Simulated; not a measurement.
An ordered 4-atom cell of B2SbAs on the zincblende lattice (R3m), relaxed with r2SCAN. The symmetry is R3m (No. 160, trigonal); a = 3.555 Å, c = 17.436 Å in the conventional setting, 15.90 Å³ an atom. As is surrounded by 4 B at 2.06–2.16 Å; Sb is surrounded by 4 B at 2.21–2.28 Å; B is surrounded by 3 As at 2.16 Å and 1 Sb at 2.28 Å; B is surrounded by 1 As at 2.06 Å and 3 Sb at 2.21 Å.

```cif
data_structure
_symmetry_space_group_name_H-M 'R3m:H'
_symmetry_Int_Tables_number 160
_cell_length_a 3.5549
_cell_length_b 3.5549
_cell_length_c 17.4362
_cell_angle_alpha 90.000
_cell_angle_beta 90.000
_cell_angle_gamma 120.000
_cell_volume 190.83
loop_
_atom_site_label
_atom_site_type_symbol
_atom_site_symmetry_multiplicity
_atom_site_Wyckoff_symbol
_atom_site_fract_x
_atom_site_fract_y
_atom_site_fract_z
_atom_site_occupancy
As1 As 3 a 0.66667 0.33333 0.33201 1
Sb1 Sb 3 a 0.33333 0.66667 0.16741 1
B1 B 3 a 0.33333 0.66667 0.03667 1
B2 B 3 a 0.66667 0.33333 0.21392 1
```

3 runs of the program on this cell differ in the functional (and in the settings that go with it). Levels are in eV from each run's valence top; v1 is the last filled band, c1 the first empty one.

Run A, mean stress -1.3 GPa (compression positive):
```tsv
point	v4	v3	v2	v1	c1	c2
Γ	-2.31	-0.34	0.00	0.00	2.14	3.56
T	-1.99	-1.99	-0.78	-0.78	2.17	3.88
H₂	-6.06	-5.77	-3.95	-3.32	2.81	3.04
L	-5.33	-4.89	-3.91	-3.00	2.13	2.98
```

Run B, mean stress -1.5 GPa (compression positive):
```tsv
point	v4	v3	v2	v1	c1	c2
Γ	-2.34	-0.34	0.00	0.00	2.80	4.22
T	-2.02	-2.02	-0.80	-0.80	2.83	4.56
H₂	-6.16	-5.86	-4.01	-3.37	3.48	3.71
L	-5.41	-4.97	-3.96	-3.05	2.80	3.65
```

Run C, mean stress 0.0 GPa (compression positive):
```tsv
point	v4	v3	v2	v1	c1	c2
Γ	-2.25	-0.34	0.00	0.00	1.58	2.95
T	-1.96	-1.96	-0.77	-0.77	1.61	3.34
H₂	-5.83	-5.52	-3.82	-3.23	2.36	2.57
L	-5.13	-4.72	-3.80	-2.90	1.65	2.55
```

Problem. Match the runs to r2SCAN, HSE06, PBE0.

Solution. A is HSE06, B is PBE0, C is r2SCAN. In order of the gap: r2SCAN 0.84, HSE06 1.26, PBE0 1.92 eV. The stress vanishes for r2SCAN, which relaxed the cell.

Simulation only: spin-unpolarised, and no claim that this is the phase found in nature.

No spin-orbit coupling is included; it can move band edges with weight on the heavy atoms by tenths of an eV.

The stress of a hybrid is loosely converged in these runs.

Wall times with 4 atoms in the input: PBE band structure, 8.4 s; r2SCAN single point, 14 s; PBE relaxation, 28 s; r2SCAN relaxation, 51 s; HSE06 single point, 4 min; PBE0 single point, 4.1 min. They ran on 2 threads of Arm Neoverse V2. Launch command: `dft run input.yaml --threads 2 --pin off --max-ram 2211MiB --backend cpu --events-out ev --progress --plain --runs-dir out`. This isn't a like-for-like benchmark. The hosts were shared, and the program was a development build.
